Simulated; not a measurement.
**Two states of Cs2KMnF6**

```yaml
crystal:
  lattice:
    - [0.10145, 6.06196, 0.03554]
    - [6.24778, 0.10145, -0.04281]
    - [3.20600, 3.05565, -4.43221]
  atoms:
    - { symbol: F, position: [0.23116, 0.20500, 0.56859] }
    - { symbol: F, position: [0.78052, 0.78917, 0.45726] }
    - { symbol: F, position: [0.21623, 0.19446, 0.01020] }
    - { symbol: F, position: [0.20097, 0.77807, 0.02357] }
    - { symbol: Mn, position: [0.79522, 0.79854, 0.99819] }
    - { symbol: F, position: [0.78718, 0.23645, 0.99002] }
    - { symbol: Cs, position: [0.27118, 0.75696, 0.49939] }
    - { symbol: Cs, position: [0.74689, 0.23573, 0.49286] }
    - { symbol: F, position: [0.02481, 0.00426, 0.00827] }
    - { symbol: K, position: [0.49414, 0.47020, 0.01736] }
```

Method: PBE, with U_eff = 5.09 eV on Mn d (all-electron-ortho-atomic projectors); PAW, plane waves to 420 eV, 4×4×4 (shifted by 0, 0.5, 0 steps) mesh, fermi-dirac occupations (width 0.1 eV), atoms fixed.

State A: F4 up, Mn5 up, F9 up (collinear spin). State B: Mn5 up, F9 down (collinear spin).

Q: Compare the two self-consistent states.

A: State B is lower by 8.5 meV an atom at zero smearing. So small a gap isn't resolved on this mesh where a state is a metal.

```
state  free energy (meV/atom)  largest moment in a small sphere (μB)  net moment (μB/cell)  gap on mesh (eV)  pressure (GPa)  largest force (eV/Å)
    A                     8.1                                   4.02                  6.29             metal            15.1                  6.30
    B                     0.0                                   4.05                  4.00              0.12            15.2                  5.80
```

Origin: a cell with a point defect, so it need not be a known compound. Caveats: another magnetic order, which this cell may not hold, can open a gap; the k mesh is coarse if the cell is a metal; atoms or cell far from equilibrium; the gap is not wide against the smearing.

Timing: of two timed runs behind this (inputs of 10 atoms), the shorter needed 22 s of wall time and the longer 47 s, on 2 threads (processor not recorded). The program was a development build.
